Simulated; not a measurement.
# Forms of BiSb4: one energy to predict

The calculation used DFT PBE, scalar-relativistic, plane waves, PAW. All cells share a 420 eV cutoff and Γ-centred k meshes spaced about 0.3 Å⁻¹ or finer (0.25 for metals, 2π included). No spin polarisation.

These are static total energies at zero pressure. Rows are sorted by volume; energies count from the lowest form computed. Coordination counts Sb atoms around Bi (those within 1.25 times the shortest such distance or 1.15 times the sum of covalent radii, 1.27 where that leaves under three; a plus sign parts nearer from farther groups; the shortest distance is added where it exceeds 1.18 times the sum of covalent radii).

```tsv
row	form	source	atoms	coordination	V (Å³/atom)	gap on mesh (eV)	ΔE (meV/atom)
1	P4/mcc	invented	10	Bi 8 from 3.6 Å	29.9	0	141
2	I4/m	invented	5	Bi 4+8	30.8	0	?
3	R-3m	invented	5	Bi 6	31.1	0	0
4	Amm2	invented	5	Bi 8	32.5	0	111
5	P4mm	invented	5	Bi 4	38.3	0	190
```

The cell of row 2:

```cif
data_structure
_symmetry_space_group_name_H-M 'I4/m'
_symmetry_Int_Tables_number 87
_cell_length_a 8.8205
_cell_length_b 8.8205
_cell_length_c 3.9610
_cell_angle_alpha 90.000
_cell_angle_beta 90.000
_cell_angle_gamma 90.000
_cell_volume 308.17
loop_
_atom_site_label
_atom_site_type_symbol
_atom_site_symmetry_multiplicity
_atom_site_Wyckoff_symbol
_atom_site_fract_x
_atom_site_fract_y
_atom_site_fract_z
_atom_site_occupancy
Sb1 Sb 8 h 0.15339 0.67532 0.00000 1
Bi1 Bi 2 a 0.00000 0.00000 0.00000 1
```

Question: How far above the lowest form does the open row lie?

Answer: 113 meV/atom, which puts it level, within the accuracy, with row 4 and below row 1. Counting Sb atoms around Bi, row 2 has Bi 4+8 and the lowest form (row 3) has Bi 6. Row 2 holds Sb–Sb chains (shortest 2.93 Å); in the lowest form (row 3) the shortest Sb–Sb distance is 3.11 Å, near bonding range too.

An observed structure of this formula, if there is one, may be missing.

The k mesh leaves some 4 meV/atom of noise in the energy of each metallic cell. These runs have no spin–orbit coupling, which can matter for Bi and Sb. Even the lowest of the cells shown lies +0.05 eV/atom against the elements. Cells relaxed within their symmetry can be saddle points. Some types were kept out of the candidates beforehand, so the set may lack a known form.

Timing: 11 of the runs behind this (1 unconverged or failed) lasted 44 s to 24 min of wall time each (median 2.2 min), on 1 to 3 threads of Arm Neoverse V2. For example: PBE cell relaxation (9 runs, 5 to 10 atoms), 44 s to 6.7 min each on one thread; PBE phonon run, 24 min on 3 threads. Launch command of the longest: `dft run input.yaml --threads 3 --pin off --max-ram 7680MiB --backend cpu --events-out ev --progress --plain --runs-dir out`. This isn't a like-for-like benchmark. The hosts were shared with other jobs. The program was a development build.
